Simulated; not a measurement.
The calculation used DFT PBE, scalar-relativistic, plane waves, PAW. Settings: cutoff 420 eV, Γ-centred meshes spaced at most about 0.3 Å⁻¹, and about 0.25 Å⁻¹ or finer for metals (2π included), Gaussian smearing. No spin polarisation.

All energies are static (0 K, no zero-point motion).

Two relaxed structures of YLu2O4:

A.

```
CELL_PARAMETERS angstrom
1.87204 1.08082 8.81803
-1.87204 1.08082 8.81803
0.00000 -2.16164 8.81803
ATOMIC_POSITIONS crystal
Y 0.00000 0.00000 0.00000
Lu 0.78463 0.78463 0.78463
Lu 0.21537 0.21537 0.21537
O 0.12206 0.12206 0.12206
O 0.70327 0.70327 0.70327
O 0.87794 0.87794 0.87794
O 0.29673 0.29673 0.29673
```

B.

```
CELL_PARAMETERS angstrom
0.00000 4.74266 4.74266
4.74266 0.00000 4.74266
4.74266 4.74266 0.00000
ATOMIC_POSITIONS crystal
Y 0.50000 0.50000 0.50000
Y 0.75000 0.75000 0.75000
Lu 0.62500 0.12500 0.12500
Lu 0.12500 0.12500 0.12500
Lu 0.12500 0.12500 0.62500
Lu 0.12500 0.62500 0.12500
O 0.36452 0.90643 0.36452
O 0.90643 0.36452 0.36452
O 0.36452 0.36452 0.90643
O 0.36452 0.36452 0.36452
O 0.88548 0.34357 0.88548
O 0.88548 0.88548 0.88548
O 0.34357 0.88548 0.88548
O 0.88548 0.88548 0.34357
```

Question: Which is lower in energy, and by how much?

Answer: A is lower, by 42 meV/atom. A has space group R-3m (No. 166), 15.3 Å³/atom and no gap on its mesh; B has the spinel type, space group Fd-3m (No. 227), 15.2 Å³/atom and no gap. Counting O atoms around Lu and Y (those within 1.25 times the shortest such distance or 1.15 times the sum of covalent radii, 1.27 where that leaves under three; a plus sign parts nearer from farther groups), A has Y 6, Lu 4+1 and B has Y 4, Lu 6. Both come from invented guesses.

In R-3m an odd number of electrons in the primitive cell allows no gap without spin; a larger cell or a magnetic state could open one. A magnetic state wasn't ruled out in cells without spin, among them R-3m. Cells relaxed within their symmetry can be saddle points.
